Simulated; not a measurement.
# KLuS2 (NaFeO2 type): zero-pressure volume and bulk modulus with BLYP

The task here is to estimate one member of a computed series from the others.

Method: DFT BLYP, scalar-relativistic, plane waves, PAW.

2 further runs of the same task are left out: 1 that didn't finish, 1 set aside as unsound or not needed.

**The system as given**

Symmetry: R-3m, No. 166, trigonal system. The conventional cell has a = 3.950 Å, b = 3.950 Å, c = 21.856 Å, α = 90.00°, β = 90.00°, γ = 120.00°. K (site symmetry -3m) is surrounded by 6 S at 3.16 Å. Lu (site symmetry -3m) is surrounded by 6 S at 2.71 Å. Around S (site symmetry 3m) lie 3 Lu at 2.71 Å and 3 K at 3.16 Å.

Coordinates:

```cif
data_structure
_symmetry_space_group_name_H-M 'P 1'
_symmetry_Int_Tables_number 1
_cell_length_a 7.6338
_cell_length_b 7.6338
_cell_length_c 7.6338
_cell_angle_alpha 29.991
_cell_angle_beta 29.991
_cell_angle_gamma 29.991
_cell_volume 98.46
loop_
_atom_site_label
_atom_site_type_symbol
_atom_site_fract_x
_atom_site_fract_y
_atom_site_fract_z
_atom_site_occupancy
K1 K 0.50000 0.50000 0.50000 1
Lu1 Lu 0.00000 0.00000 0.00000 1
S1 S 0.26648 0.26648 0.26648 1
S2 S 0.73352 0.73352 0.73352 1
```

At PBE, an earlier run found 0.93 GPa for this cell of 24.615 Å³/atom (8×8×8 mesh), gap on the mesh 2.30 eV.

Set-up of the first run:

File input.yaml:

```yaml
crystal:
  lattice:
    - [1.9752001176, 1.1403823196, 7.285174276]
    - [-1.9752001176, 1.1403823196, 7.285174276]
    - [0.0, -2.2807646392, 7.285174276]
  atoms:
    - { symbol: K, position: [0.5, 0.5, 0.5] }
    - { symbol: Lu, position: [0.0, 0.0, 0.0] }
    - { symbol: S, position: [0.2664824156, 0.2664824156, 0.2664824156] }
    - { symbol: S, position: [0.7335175844, 0.7335175844, 0.7335175844] }
basis:
  ecutwfc: 420
  ecutrho_ratio: 4
kpoints:
  mp_grid: { grid: [8, 8, 8] }
hamiltonian:
  xc: blyp
scf:
  occupations: { method: gaussian, width: 0.05 }
output:
  forces: true
  stress: true
  eigenvalues: true
relax:
  f_tol: 0.02
  max_steps: 40
  cell: { stress_tol: 0.2, fix: [volume] }
```

Started as:

```
dft run input.yaml --threads 4 --pin off --max-ram 6144MiB --backend cpu --events-out ev --progress --plain --runs-dir out
```

Steps of the session up to this table: At the given cell; Stepping to 25.125 Å³/atom; Stepping to 26.270 Å³/atom; Stepping to 26.258 Å³/atom; Volume × 0.98 of the new zero; Volume × 1.02 of the new zero; Volume × 0.96 of the new zero; Volume × 1.04 of the new zero.

One table of the session follows, with a row left open; its other results are not shown here.

It belongs to the step «Energy and pressure against volume». 

| volume (Å³/atom) | energy (meV/atom) | pressure (GPa) |
| --- | --- | --- |
| 25.207 | 5.91 | 1.87 |
| 25.733 | 1.43 | 0.89 |
| 26.258 | 0.00 | 0.00 |
| 26.783 | ? | ? |
| 27.308 | 5.01 | -1.50 |

Q: Estimate the row for volume (Å³/atom) = 26.783 from the others.

Worked estimate for «energy (meV/atom)». A straight line through the neighbours (26.258, 0.00) and (27.308, 5.01) gives 0.00 + (5.01 − 0.00) × (26.783 − 26.258) / (27.308 − 26.258) = 2.51; a parabola fitted to 3 rows on both sides gives 1.19.

**Answer.** energy (meV/atom): 1.29; pressure (GPa): -0.79. In «energy (meV/atom)» the line misses by +1.22 and the parabola by -0.10.

Wall times with 4 atoms in the input, where recorded: PBE fixed-volume relaxation, 13 s; BLYP fixed-volume relaxation (8 runs), 7.5 to 16 s each. They ran on 4 threads of Arm Neoverse V1. Each time covers all that its run computed. The hosts were shared with other jobs. The program was a development build.
